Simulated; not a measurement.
**Ta5N6: Ta-181 nuclear quadrupole resonance**

Cell: an entry of the Crystallography Open Database (COD) whose atoms were relaxed with PBE, the cell held.

```cif
data_Ta5N6
_symmetry_space_group_name_H-M 'P6_3/mcm'
_symmetry_Int_Tables_number 193
_cell_length_a 5.1760
_cell_length_b 5.1760
_cell_length_c 10.3530
_cell_angle_alpha 90.000
_cell_angle_beta 90.000
_cell_angle_gamma 120.000
loop_
_atom_site_label
_atom_site_type_symbol
_atom_site_symmetry_multiplicity
_atom_site_Wyckoff_symbol
_atom_site_fract_x
_atom_site_fract_y
_atom_site_fract_z
Ta1 Ta 4 d 0.3333 0.6667 0.0000
Ta5 Ta 6 g 0.3248 0.0000 0.2500
N N 12 k 0.3377 0.0000 0.6215
```

One atom of each set is listed.

Computed with an electronic-structure code: DFT, r2SCAN, plane waves and PAW, scalar-relativistic, 500 eV cutoff, Γ-centred 8×8×4 k-points, Fermi–Dirac smearing 0.05 eV.

Ta-181: I = 7/2, Q = 3170 mb (year-2017 value). Static lattice, zero field.

Sites with a gradient: Ta1 (4 atoms; 6 N at 2.13 Å); Ta5 (6 atoms; 6 N at 2.17–2.20 Å).

Problem. The simulated spectrum has lines at 3.98, 7.97, 11.9, 56.3, 96.8, 147.6 MHz. Sort them into the sets that belong together, and say which site each set most likely comes from.

Solution. For I = 7/2 and η = 0 the lines are |C_Q|/14 times 1, 2 and 3; η shifts the lowest up most. Ta1: 3.98, 7.97, 11.9 MHz (|C_Q| = 55.8 MHz, η = 0.00). Ta5: 56.3, 96.8, 147.6 MHz (|C_Q| = 692 MHz, η = 0.20).

The sites follow from the calculation. An axis of threefold or higher order runs through Ta1, so V_zz lies along it and η is zero.

The largest force is 0.3 eV/Å, so the atoms aren't at the calculated equilibrium and relaxing them would move these values. The run finds no gap above 0.1 eV (a metal, or nearly one), so the gradients can move by 10 % or more with the k-mesh. Without spin–orbit coupling the gradients at and beside Ta can be off by some per cent, at some sites by more. With these PAW files V_zz is typically within 2 to 3 % of all-electron values, but misses above 10 % occur on Ta.

Cost: the run behind this (22 atoms in its input) took 11 s on 4 threads of AMD EPYC 9R45 (Zen 5), with a peak memory of 2 GiB. Launch command: `dft run input.yaml --threads 4 --pin off --max-ram 8192MiB --backend cpu --events-out ev --progress --plain --runs-dir out`. The host was shared, and the program was a development build.
